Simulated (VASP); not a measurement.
Crystal: SrIr2.

```xyz
3
Lattice="3.3582 0.0000 0.0000 -1.6791 2.9083 0.0000 0.0000 0.0000 5.4951" Properties=species:S:1:pos:R:3 pbc="T T T"
Sr    0.0000    0.0000    0.0000
Ir    1.6791    0.9694    4.1370
Ir    0.0000    1.9389    1.3581
```

The cell was built by a generator and needn't be a form met in nature.

| Property | Result |
| --- | --- |
| Program | VASP 6.6.1 |
| Task | relaxation of the atoms |
| Functional | revPBE |
| Potentials or basis | VASP PAW PBE potentials, release 64 (Sr_sv, Ir) |
| Cutoff | 520 eV |
| k mesh | 7 × 7 × 4 |
| Occupations | methfessel-paxton, width 0.2 eV |
| Spin | non-collinear spin, ferromagnetic start |
| Starting moments | [[0.0, 0.0, 0.0], [0.0, 0.0, 0.6], [0.0, 0.0, 0.6]] μB |

At the start: pressure 54.7 GPa; volume 17.89 Å³/atom.

Task: Where does the relaxation end?

Result: Over 4 steps the energy falls by 2447.5 meV/atom; space group P-3m1 (No. 164, to 0.05 Å); moment 0.00 μB per cell.

The path:
```csv
step,energy change (eV),largest force (eV/Å),pressure (GPa)
1,0.0000,9.7773,54.72
2,-7.2901,1.1698,29.76
3,-7.3423,0.0151,33.73
4,-7.3424,0.0003,33.79
```

Final structure:
```xyz
3
Lattice="3.3582 0.0000 0.0000 -1.6791 2.9083 0.0000 0.0000 0.0000 5.4951" Properties=species:S:1:pos:R:3 pbc="T T T"
Sr    0.0000    0.0000    0.0000
Ir    1.6791    0.9694    3.4932
Ir    0.0000    1.9389    2.0019
```

Caveat: the pressure on the cell as given is tens of GPa; the PAW data sets were made with another functional, which shifts forces and pressure a little.

Timing: the revPBE relaxation behind this (3 atoms in its input) needed 17 min (wall time) on one MPI rank of Intel Xeon 6975P-C (Granite Rapids). The host was shared, so the time is rough.
